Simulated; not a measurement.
**YP (WC-type structure)**

Method: r²SCAN, scalar-relativistic; no spin polarisation; PAW, 500 eV, Γ-centred 10×10×10 mesh, 0.05 eV Gaussian smearing. The datasets are the program's generated set soft_2.

```
Y P
1.0
     3.91098    0.00000    0.00000
    -1.95549    3.38701    0.00000
     0.00000    0.00000    3.57184
Y P
1 1
Direct
  0.00000 0.00000 0.00000
  0.66667 0.33333 0.50000
```

The start was a prototype's sites filled with these elements. The Crystallography Open Database lists the compound in space group Fm-3m (rock salt), so this is a trial structure.

The cell is relaxed to zero pressure at this level.

The cell has space group P-6m2 (read at 0.01 Å). In it the stress is -0.10, -0.10, -0.10, 0.00, 0.00, 0.00 GPa and the largest force component 0.000 eV/Å. Each change below starts from this cell, without further relaxation. Stress is in GPa, positive in compression, in the order xx, yy, zz, yz, xz, xy; energies are counted from the cell above and are free energies with the smearing's entropy, which match forces and stress in a metal.

Question: What happens when atom 2 (P) is moved by 0.20 Å along y?

Answer: The energy changes by 94.8 meV per cell, and the force on it along the shift is -1.021 eV/Å (−F/u = 5.11 eV/Å²). Stress: -1.33, 2.14, 1.93, 0.00, 0.00, 0.00.
```tsv
atom	Fx (eV/Å)	Fy	Fz
Y1	0.000	1.021	0.000
P2	0.000	-1.021	0.000
```
In a harmonic crystal the energy would rise by −½F·u = ½ × 5.11 × 0.20² eV = 102.1 meV, close to the run's value; the rest is anharmonic or numerical.

Question: What stress follows from an engineering strain of -1 % in yz, atoms carried along?

Answer: -0.09, -0.09, -0.09, 0.19, 0.00, 0.00 GPa; the energy changes by 0.3 meV per cell.
The change of the stress over the strain gives a clamped-atom stiffness of about 18.7 GPa for this component.

Question: All atoms and the cell are disturbed at random:
```xyz
2
Lattice="3.9221 -0.0046 -0.0211 -1.9651 3.3986 0.0212 -0.0193 0.0113 3.6183" Properties=species:S:1:pos:R:3 pbc="T T T"
Y    -0.0187    0.0548    0.0907
P     1.9688    1.0806    1.7114
```
Give the energy change, the stress and the forces.

Answer: 71.7 meV per cell; stress 1.01, -0.78, -1.87, 0.70, 0.01, -0.08 GPa. The gap on the mesh goes from zero (metallic) to 0.63 eV.
```
atom  Fx (eV/Å)      Fy      Fz
  Y1      0.147  -0.376  -0.547
  P2     -0.147   0.376   0.548
```

Cost: 4 timed runs behind this (r2SCAN single point; inputs of 2 atoms) needed 17 to 36 s of wall time each, on 2 threads of Arm Neoverse V2. Launch command: `dft run input.yaml --threads 2 --pin off --max-ram 2662MiB --backend cpu --events-out ev --progress --plain --runs-dir out`. The hosts were shared, and the program was a development build.
